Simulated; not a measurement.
The elements of this relaxed trial crystal are hidden behind letters.

```
lattice vectors (Å)
   3.1717    0.0000    0.0000
   0.0000    3.1717    0.0000
   0.0000    0.0000    3.1717
fractional positions
X 0.0000 0.0000 0.0000
Z 0.5000 0.5000 0.5000
```

Theory: DFT PBE, scalar-relativistic, plane waves, PAW. The final run on the 2-atom cell used 420 eV, a Γ-centred 18×18×18 mesh, 0.10 eV smearing and no spin polarisation.

```
Space group                                 : Pm-3m (No. 221)
Conventional cell                           : a = 3.172 Å
Volume per atom                             : 15.95 Å³
Density                                     : 9.32 g/cm³
Formation energy                            : −0.25 eV/atom
Gap on the 18×18×18 mesh of the 2-atom cell : 0 eV (a metal)
```

Energies are uncorrected and count from the elements' standard states at the same level.

Problem. X is a p-block element of period 4 and Z is a d-block element of period 5. Which elements are they?

Solution. X = Ge, Z = Pd, so the formula is GePd, here in the caesium chloride type. Density times volume gives a mean mass of 9.32 × 15.95/1.6605 = 89.5 u per atom, and this set has 89.5 u. Among the elements that the hints allow, noble gases aside, only these give it. Ge has 8 Pd at 2.75 Å and 6 Ge at 3.17 Å; Pd has 8 Ge at 2.75 Å and 6 Pd at 3.17 Å.

A structure relaxed within its symmetry needn't be a true minimum.

Wall times with 2 atoms in the input, where recorded: PBE single point (2 runs), 2.1 to 2.2 s each; PBE cell relaxation (2 runs), 10 to 17 s each. They ran on one thread of Intel Xeon Platinum 8488C (Sapphire Rapids). Launch command: `dft run input.yaml --threads 1 --pin off --max-ram 2048MiB --backend cpu --events-out ev --progress --plain --runs-dir out`. Each time covers all that its run computed. The hosts were shared with other jobs. The program was a development build.
